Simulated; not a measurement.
## Calculated gradients around a point defect for AgBr with iodine replacing Br

Defect: iodine replacing Br, neutral cell, 54 atoms; a supercell of AgBr (rock salt type, Fm-3m) built from an entry of the Crystallography Open Database (COD), with the ions relaxed around the defect (PBE).

Space group Fm-3m (No. 225); a = 17.2209 Å.

```
site  Wyckoff  site symmetry       x       y       z
 Ag1      32f            .3m  0.3334  0.8334  0.8334
 Ag2      24e           4m.m  0.5000  0.0000  0.8297
 Ag6      48h           m.m2  0.8334  0.1666  0.0000
Ag27       4a           m-3m  0.0000  0.5000  0.5000
   I       4b           m-3m  0.5000  0.0000  0.0000
Br29      48i           m.m2  0.6677  0.1677  0.0000
Br32      32f            .3m  0.8333  0.1667  0.1667
Br42      24e           4m.m  0.0000  0.5000  0.3342
```

One atom of each set is listed; the run and its k-mesh use a cell of 54 atoms with edges of 12.18, 12.18, 12.18 Å.

Computed with an electronic-structure code: DFT, r2SCAN, plane waves and PAW, scalar-relativistic, 500 eV cutoff, Γ-centred 2×2×2 k-points, Fermi–Dirac smearing 0.01 eV.

V_zz is the principal component of the electric field gradient with the largest magnitude, η = (V_xx − V_yy)/V_zz and C_Q = eQV_zz/h.

Moments used: Q(127I) = -688.2 mb; Q(79Br) = 308.7 mb. A dash for C_Q marks nuclei without such a moment.

Q: List the sites by distance from the defect with their parameters.

A: The run is not spin-polarised.

```csv
site,atoms alike,distance (Å),V_zz (10²¹ V/m²),η,C_Q (MHz)
I,1,0.00,0.00,–,0
Ag2,6,2.93,-1.21,0.00,–
Br29,12,4.08,-1.72,0.50,-12.9
Ag1,8,4.97,0.099,0.00,–
Br42,6,5.76,1.29,0.00,9.62
Ag6,12,6.42,-0.24,0.15,–
Br32,8,7.03,0.27,0.00,2.04
Ag27,1,8.61,0.00,–,–
```

In the pure host every site is cubic and has no gradient, so all of these come from the defect and its images.

The impurity has 6 Ag at 2.93 Å.

The defect repeats with the cell of 54 atoms, so it feels its images. Ag6, Br32 and Ag27 lie about as near to a second image as to the first, so V_zz and η there (zeros too) aren't those beside a lone defect. The relaxation keeps the site symmetry m-3m of the start, so the impurity can't leave its site; a start off the site could end lower. Without spin–orbit coupling the gradients at and beside I can be off by some per cent, at some sites by more.

The run took 2.1 min of wall time (8 min of CPU time) and 6.4 GiB at its peak, on 4 threads of Arm Neoverse V1 (aarch64; 8 cores open to the job, memory cap 8.0 GiB, no GPU), a shared host with a load of 0.3 a core.
